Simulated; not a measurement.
Theory: DFT PBE, scalar-relativistic, plane waves, PAW. Several structures of Si2Te4S were relaxed, and the powder pattern of one of them was computed from 10° to 70° in 2θ (λ = 1.5406 Å; lines under 1 % are left out).

Cu Kα1 powder pattern (kinematic, no thermal factors).
```csv
2θ (°),relative intensity
13.07,6
15.83,1
26.28,1
26.31,36
26.71,35
27.92,65
31.31,100
31.98,48
33.05,2
40.35,4
43.01,19
45.11,36
45.62,34
46.68,17
47.04,3
51.83,10
52.29,10
53.41,5
54.08,5
54.15,9
54.37,10
54.55,10
54.59,10
55.02,9
55.07,2
57.38,1
57.70,17
60.65,2
60.73,1
65.03,1
65.33,11
66.86,6
68.77,2
69.35,2
```

Question: Which structure gives it?
A.

```cif
data_structure
_symmetry_space_group_name_H-M 'I4/m'
_symmetry_Int_Tables_number 87
_cell_length_a 7.7761
_cell_length_b 7.7761
_cell_length_c 6.7834
_cell_angle_alpha 90.000
_cell_angle_beta 90.000
_cell_angle_gamma 90.000
_cell_volume 410.18
loop_
_atom_site_label
_atom_site_type_symbol
_atom_site_symmetry_multiplicity
_atom_site_Wyckoff_symbol
_atom_site_fract_x
_atom_site_fract_y
_atom_site_fract_z
_atom_site_occupancy
Si1 Si 4 d 0.50000 0.00000 0.25000 1
Te1 Te 8 h 0.31266 0.18185 0.00000 1
S1 S 2 a 0.00000 0.00000 0.00000 1
```

B.

```cif
data_structure
_symmetry_space_group_name_H-M 'P-3m1'
_symmetry_Int_Tables_number 164
_cell_length_a 3.8539
_cell_length_b 3.8539
_cell_length_c 14.2968
_cell_angle_alpha 90.000
_cell_angle_beta 90.000
_cell_angle_gamma 120.000
_cell_volume 183.90
loop_
_atom_site_label
_atom_site_type_symbol
_atom_site_symmetry_multiplicity
_atom_site_Wyckoff_symbol
_atom_site_fract_x
_atom_site_fract_y
_atom_site_fract_z
_atom_site_occupancy
Si1 Si 2 c 0.00000 0.00000 0.26265 1
Te1 Te 2 d 0.66667 0.33333 0.37164 1
Te2 Te 2 d 0.33333 0.66667 0.13386 1
S1 S 1 a 0.00000 0.00000 0.00000 1
```

C.

```cif
data_structure
_symmetry_space_group_name_H-M 'P2/m'
_symmetry_Int_Tables_number 10
_cell_length_a 6.9444
_cell_length_b 3.8888
_cell_length_c 7.0484
_cell_angle_alpha 90.000
_cell_angle_beta 106.154
_cell_angle_gamma 90.000
_cell_volume 182.83
loop_
_atom_site_label
_atom_site_type_symbol
_atom_site_symmetry_multiplicity
_atom_site_Wyckoff_symbol
_atom_site_fract_x
_atom_site_fract_y
_atom_site_fract_z
_atom_site_occupancy
Si1 Si 1 g 0.50000 0.00000 0.50000 1
Si2 Si 1 f 0.00000 0.50000 0.50000 1
Te1 Te 2 m 0.23938 0.00000 0.73593 1
Te2 Te 2 n 0.26973 0.50000 0.26423 1
S1 S 1 a 0.00000 0.00000 0.00000 1
```

Answer: C. Its strongest line, at 2θ = 31.31°, has d = λ/(2 sin θ) = 2.854 Å and is the (1 1 1) reflection of the conventional P2/m cell with a = 6.944 Å, b = 3.889 Å, c = 7.048 Å, β = 106.2°. The others have their strongest lines at 28.8° (A); 29.5° (B).

The cells needn't be stable.
